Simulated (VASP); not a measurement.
Crystal: NdN.

```
Nd N
1.0
     3.38628    0.00000    0.00000
    -1.69314    2.93260    0.00000
     0.00000    0.00000    3.30484
Nd N
1 1
Cartesian
  0.0000 0.0000 0.0000
  1.6931 0.9775 1.6524
```

The cell comes from a database or a generator and needn't be the stable form of this composition.

Base run:

```yaml
Program: VASP 6.6.1
Functional: r2SCAN
Potentials_or_basis: VASP PAW PBE potentials, release 64 (Nd, N)
Cutoff: 520 eV
k_mesh: 6 × 6 × 6
Occupations: gaussian, width 0.05 eV
Spin: collinear spin, random start
Starting_moments: "[-0.77, 0.0] μB"
Hubbard_terms: Nd f U = 8 eV
```

Its results: band gap on the k mesh 0.15 eV, indirect (least direct gap 0.36 eV); pressure -0.2 GPa; net moment -3.00 μB per cell; site moments Nd -2.78; N +0.10 μB.

Question: The run is repeated on the same cell with these changes: spin from collinear spin, random start to collinear spin, zero start; moments at the start from [-0.77, 0.0] to [0.0, 0.0]. What comes out?

Answer: Band gap on the k mesh none (metal or under the smearing width); pressure 0.7 GPa; net moment -3.00 μB per cell; site moments Nd -2.90; N +0.23 μB.

Caveats: the magnetic or orbital state may not be the lowest; the PAW data sets were made with another functional, which shifts forces and pressure a little; spin-orbit coupling is left out, which moves the levels of the heavy elements.

A k mesh can miss the band edges.

Timing: of two timed runs behind this (r2SCAN+U single point; inputs of 2 atoms), the shorter took 8.4 min of wall time and the longer 8.8 min, on one MPI rank of Intel Xeon Platinum 8488C (Sapphire Rapids). Launch command: `mpirun -np 1 vasp_std > vasp.out`. The hosts were shared with other jobs.
